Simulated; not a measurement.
# Mg (fcc type): a single-point run

Wanted: a converged single-point run for Mg (fcc type), and a check of what comes out.

Computed with an electronic-structure code (DFT, LDA, PAW with the program's default frozen-core files, scalar-relativistic, unless a step's input says otherwise).

## Step 1: The starting structure

It takes space group Fm-3m (No. 225, cubic). The conventional cell has a = 4.115 Å, b = 4.115 Å, c = 4.115 Å, α = 90.00°, β = 90.00°, γ = 90.00°. Around Mg (site symmetry m-3m) lie 12 Mg at 2.91 Å.

Coordinates:

```
Mg
1.0
     0.00000    2.05758    2.05758
     2.05758    0.00000    2.05758
     2.05758    2.05758    0.00000
Mg
1
Direct
  0.00000 0.00000 0.00000
```

## Step 2: The run

input.yaml

```yaml
crystal:
  lattice:
    - [0.0, 2.0575838848, 2.0575838848]
    - [2.0575838848, 0.0, 2.0575838848]
    - [2.0575838848, 2.0575838848, 0.0]
  atoms:
    - { symbol: Mg, position: [0.0, 0.0, 0.0] }
kpoints:
  mp_grid: { grid: [16, 16, 16] }
scf:
  occupations: { method: fermi_dirac, width: 0.05 }
  convergence: { dr2_threshold: 1.0e-20 }
  max_iter: 80
hamiltonian:
  xc: lda
  pseudopotentials: { kind: paw }
output:
  forces: true
  stress: true
  eigenvalues: true
  populations: true
```

Run with:

```bash
dft run input.yaml --threads 1 --pin off --max-ram 2048MiB --backend cpu --events-out ev --progress --plain --runs-dir out
```

**Question.** How will this run end, and is anything wrong with its input?

The run converged and reported no error. Convergence says nothing about whether the input makes sense.

The suspect setting: scf.convergence.dr2_threshold is 1.0e-20. The risk: threshold needlessly tight. Once met, so tight a threshold does no harm; it costs cycles.

To check: delete scf.convergence.dr2_threshold (the default then holds).

Of two timed runs behind this, the shorter needed 1.4 s of wall time and the longer 1.5 s, on one thread of Arm Neoverse V2. The hosts were shared with other jobs. The program was a development build.
